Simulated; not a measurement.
Two states of CoF2

```
CELL_PARAMETERS angstrom
4.88230 0.00000 0.00000
0.00000 4.88230 0.00000
0.00000 0.00000 3.20939
ATOMIC_POSITIONS crystal
Co 0.00000 0.00000 0.00000
Co 0.50000 0.50000 0.50000
F 0.30400 0.30400 0.00000
F 0.69600 0.69600 0.00000
F 0.80400 0.19600 0.50000
F 0.19600 0.80400 0.50000
```

Method: PBE, with U_eff = 2.09 eV on Co d (all-electron-ortho-atomic projectors); PAW, plane waves to 420 eV, 5×5×7 Γ-centred mesh, fermi-dirac occupations (width 0.1 eV), atoms fixed.

State A: Co1 down, Co2 up (collinear spin). State B: Co1 up, Co2 up (collinear spin).

Compare the two self-consistent states.

State A is lower by 7.0 meV an atom at zero smearing.

```csv
state,free energy (meV/atom),largest moment in a small sphere (μB),net moment (μB/cell),gap on mesh (eV),pressure (GPa),largest force (eV/Å)
A,0.0,2.62,0.00,2.53,-3.8,0.05
B,7.0,2.64,6.00,2.42,-3.6,0.06
```

Origin: a known structure type with other elements, at an estimated volume, so it need not be a known compound. Caveats: gaps of Fe, Co and Ni magnets come out low on these datasets; an odd or shifted mesh can miss the band edges, so this level's true gap may be smaller.

Of two timed runs behind this (inputs of 6 atoms), the shorter took 60 s of wall time and the longer 3.1 min, on one thread (processor not recorded). The program was a development build.
